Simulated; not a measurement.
Theory: DFT PBE, scalar-relativistic, plane waves, PAW. All cells share a 420 eV cutoff and Γ-centred k meshes spaced about 0.3 Å⁻¹ or finer (0.25 for metals, 2π included). No spin polarisation.

This relaxed TiRu₄ cell comes from a structure search over trial cells.

```
CELL_PARAMETERS angstrom
4.77156 0.00000 0.00000
0.00000 4.34934 0.00000
-2.44921 0.00000 6.84454
ATOMIC_POSITIONS crystal
Ti 0.24895 0.75000 0.19902
Ti 0.75105 0.25000 0.80098
Ru 0.53660 0.25000 0.39914
Ru 0.46340 0.75000 0.60086
Ru 0.34524 0.25000 0.00553
Ru 0.07021 0.75000 0.79305
Ru 0.13762 0.25000 0.59604
Ru 0.92979 0.25000 0.20695
Ru 0.86238 0.75000 0.40396
Ru 0.65476 0.75000 0.99447
```

Problem. Does it survive phonon and random-displacement tests?

Solution. As far as tested, yes. The phonons at Γ show no imaginary mode. (Phonon run: 8×8×6 k mesh, Gaussian smearing of 0.10 eV.) After random moves of the atoms it relaxes back. Other q points weren't tested. The optical modes at Γ run from 116 to 225 cm⁻¹. Ti has 12 Ru at 2.67–2.81 Å; around Ru on its first site lie 9 Ru at 2.67–2.76 Å and 3 Ti at 2.72–2.75 Å; Ru on its second site has 8 Ru at 2.65–2.83 Å and 4 Ti at 2.71–2.81 Å; Ru on its third site has 9 Ru at 2.66–2.83 Å and 3 Ti at 2.67–2.78 Å; 1 more site not described.

The cell is a metal run without spin; a magnetic state may lie lower. Phonons of metals hang on the k mesh and the smearing.

Wall-clock times, where recorded: PBE cell relaxation (10 atoms), 7.7 min on one thread; PBE phonon run, 16 min on 3 threads. They ran on Intel Xeon Platinum 8488C (Sapphire Rapids). Launch command of the longer: `dft run input.yaml --threads 3 --pin off --max-ram 7680MiB --backend cpu --events-out ev --progress --plain --runs-dir out`. Each time covers all that its run computed. The hosts were shared, and the program was a development build.
